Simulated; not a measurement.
Relaxing palladium (A15)

Theory: DFT, PBE, plane waves (420 eV) with PAW, scalar-relativistic.

k-point mesh 5×5×5, Fermi-Dirac smearing 0.1 eV, no spin polarisation. Cell and atoms relax.

Starting structure:

```yaml
crystal:
  lattice:
    - [4.90084, 0.00000, 0.00000]
    - [0.00000, 4.90084, 0.00000]
    - [0.00000, 0.00000, 4.90084]
  atoms:
    - { symbol: Pd, position: [0.00000, 0.00000, 0.00000] }
    - { symbol: Pd, position: [0.50000, 0.50000, 0.50000] }
    - { symbol: Pd, position: [0.25000, 0.00000, 0.50000] }
    - { symbol: Pd, position: [0.75000, 0.00000, 0.50000] }
    - { symbol: Pd, position: [0.50000, 0.25000, 0.00000] }
    - { symbol: Pd, position: [0.50000, 0.75000, 0.00000] }
    - { symbol: Pd, position: [0.00000, 0.50000, 0.25000] }
    - { symbol: Pd, position: [0.00000, 0.50000, 0.75000] }
```

**Question.** What cell does the relaxation end in?

**Answer.** Pm-3n with a = 5.018 Å; 15.79 Å³ per atom against 14.71 at the start (7.3 %).

**Question.** How much energy does the relaxation gain?

**Answer.** 41.7 meV per atom.

Timing: the PBE relaxation behind this (8 atoms in its input) took 24 s on 2 threads (processor not recorded). The program was a development build.
